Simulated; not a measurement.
## Calculated with an electronic-structure code: Cs2SeBr6, settings compared

Input:

```yaml
crystal:
  lattice:
    - [0.0, 5.274917, 5.274917]
    - [5.274917, 0.0, 5.274917]
    - [5.274917, 5.274917, 0.0]
  atoms:
    - { symbol: Se, position: [0.0, 0.0, 0.0] }
    - { symbol: Cs, position: [0.25, 0.25, 0.25] }
    - { symbol: Cs, position: [0.75, 0.75, 0.75] }
    - { symbol: Br, position: [0.765, 0.235, 0.235] }
    - { symbol: Br, position: [0.235, 0.765, 0.235] }
    - { symbol: Br, position: [0.235, 0.765, 0.765] }
    - { symbol: Br, position: [0.765, 0.235, 0.765] }
    - { symbol: Br, position: [0.235, 0.235, 0.765] }
    - { symbol: Br, position: [0.765, 0.765, 0.235] }
  symmetry: { tolerance: 0.0003 }
kpoints:
  mp_grid: { grid: [3, 3, 3], shift: [0, 0, 0] }
magnetization:
  spin_polarized: false
scf:
  occupations: { method: gaussian, width: 0.0794 }
hamiltonian:
  pseudopotentials: { kind: paw }
  xc: pbesol
basis:
  ecutwfc: 420
output:
  forces: true
  stress: true
  eigenvalues: true
```

Launch command:

```bash
dft run input.yaml --threads 1 --pin off --max-ram 2560MiB --backend cpu --events-out ev --progress --plain --runs-dir out
```

Origin of the cell: a known structure type with other elements, at an estimated volume, so it need not be a known compound.

Output of this run (shortened):

```
Pseudopotentials: kind: paw
Pseudopotential: Se, paw, valence charge 16, recommended cutoff 420 eV (normal), Se.paw
Pseudopotential: Cs, paw, valence charge 9, recommended cutoff 420 eV (normal), Cs.paw
Pseudopotential: Br, paw, valence charge 7, recommended cutoff 420 eV (normal), Br.paw
Functional definition: PBEsol
  exchange = pbesol_x
  correlation = pbesol_c
Crystal: 9 atoms, lattice volume = 293.546 Å³
Basis set: ecut = 420 eV, 5769 PW (Γ), exchange–correlation on 100×100×100 points (8 copies of the dense FFT grid, shifted against one another)
Bands: 47, of which v1, the nominal top of the filled ones, is band 38 counted from 1 (37 counted from 0)
Symmetry: 48 space group operations
Space group: Fm-3m (ITA 225), of the structure as read, at distance tolerance 2.0e-3 Å
k-points: 4 of 27
[… 8 lines left out …]
Initial density: superposition of atomic densities (neutral atoms: chi_scale 0, normalization atom), corrected by the library's trained network
Functional: x = pbesol(κ = 0.804, μ = 0.123457), c = pbesol(β = 0.046)
SCF iter   1: F=—  HF=-33023.241833 eV  Δρ=1.81e-3  dr2=1.24e-2  defer=2
SCF iter   2: F=—  HF=-33023.246215 eV  Δρ=1.08e-3  dr2=4.40e-3  defer=2
SCF iter   3: F=—  HF=-33023.246783 eV  Δρ=4.11e-4  dr2=1.75e-3
SCF iter   4: F=—  HF=-33023.246423 eV  Δρ=1.46e-4  dr2=9.75e-5
SCF iter   5: F=—  HF=-33023.246384 eV  Δρ=4.51e-5  dr2=1.33e-5
SCF iter   6: F=—  HF=-33023.246386 eV  Δρ=1.59e-5  dr2=9.55e-7
SCF iter   7: F=-33023.246388 eV  HF=-33023.246388 eV  Δρ=3.87e-6  dr2=5.15e-8
SCF 1 converged in 7 iterations: F = -33023.246388 eV  dr2 = 5.15e-8
SCF converged after 7 iterations
Free energy (F): -33023.246388 eV
Harris-Foulkes:  -33023.246388 eV  (|F-HF|=1.29e-7)
Internal energy: -33023.246388 eV  (E = F + TS)
E sigma→0 (E₀):  -33023.246388 eV
Fermi energy:    4.589817 eV
--- Per-component energies (eV) ---
  E_band       = -637.657227
  E_kinetic    = 1206.518206
  E_local      = -5572.285226  (includes V_loc(G=0)·N_el)
  E_nonlocal   = -99.931430
  E_hartree    = 2353.272416
  E_xc         = -2019.801941
  E_vxc        = -975.967061  (∫ρ·V_xc dr)
  E_paw        = -25055.799475  (= ΣΔE_a)
  E_vpaw       = 97.463634  (= ΣTr[D̂ρ^β])
  E_aug_tail   = -0.000592  (compensation charges beyond the density's cutoff)
  E_ewald      = -3837.068740
  E_core_change = 1.850393  (= ΣΔE_core)
  E_smearing   = -0.000000  (= −TS)
  Σ components = -33023.246388   (vs F -33023.246388, Δ=0.00e0)
--- Forces (eV/Å), atoms counted from 1 ---
  atom   1  Se    -0.000000     0.000000     0.000000
  atom   2  Cs    -0.000000     0.000000     0.000000
  atom   3  Cs    -0.000000     0.000000    -0.000000
  atom   4  Br     0.937156     0.000000     0.000000
  atom   5  Br     0.000000     0.937156    -0.000000
  atom   6  Br    -0.937156    -0.000000    -0.000000
  atom   7  Br     0.000000    -0.937156     0.000000
  atom   8  Br    -0.000000     0.000000     0.937156
  atom   9  Br    -0.000000     0.000000    -0.937156
  max |Σ_I F_I| component: 2.27e-16 eV/Å
--- Stress (GPa, compression-positive) ---
        2.771659       0.000000      -0.000000
       -0.000000       2.771659      -0.000000
        0.000000      -0.000000       2.771659
  P = ⅓ Tr σ = 2.7717 GPa (27.717 kbar)
```

The same input was run again with these changes:

1. `scf.lower_state_search` default → standard
2. `basis.xc_grid` default → 1; `scf.occupations.method` gaussian → fermi_dirac; `scf.occupations.width` 0.0794 → 0.01; `basis.ecutwfc` 420 → "550 eV"
3. `scf.occupations.method` gaussian → cold; `scf.occupations.width` 0.0794 → 0.05; `scf.lower_state_search` default → light
4. `scf.mixing.preconditioner` default → local_kerker

| run | end | SCF iterations | P (GPa) | max force component (eV/Å) | moment (μB) | ΔE(σ→0) (meV/atom) |
| --- | --- | --- | --- | --- | --- | --- |
| base | converged | 7 | 2.77 | 0.937 | – | 0 |
| 1 | converged | 7 | 2.77 | 0.937 | – | 0.00 |
| 2 | converged | 7 | 2.77 | 0.937 | – | -0.79 |
| 3 | converged | 7 | 2.77 | 0.937 | – | 0.00 |
| 4 | converged | 8 | 2.77 | 0.937 | – | 0.00 |

Energies are compared only where functional, datasets, charge and starting cell are the same.

The base run ran for 5.2 s of wall time on 1 CPU thread(s) of a shared host, from the program's own first density.
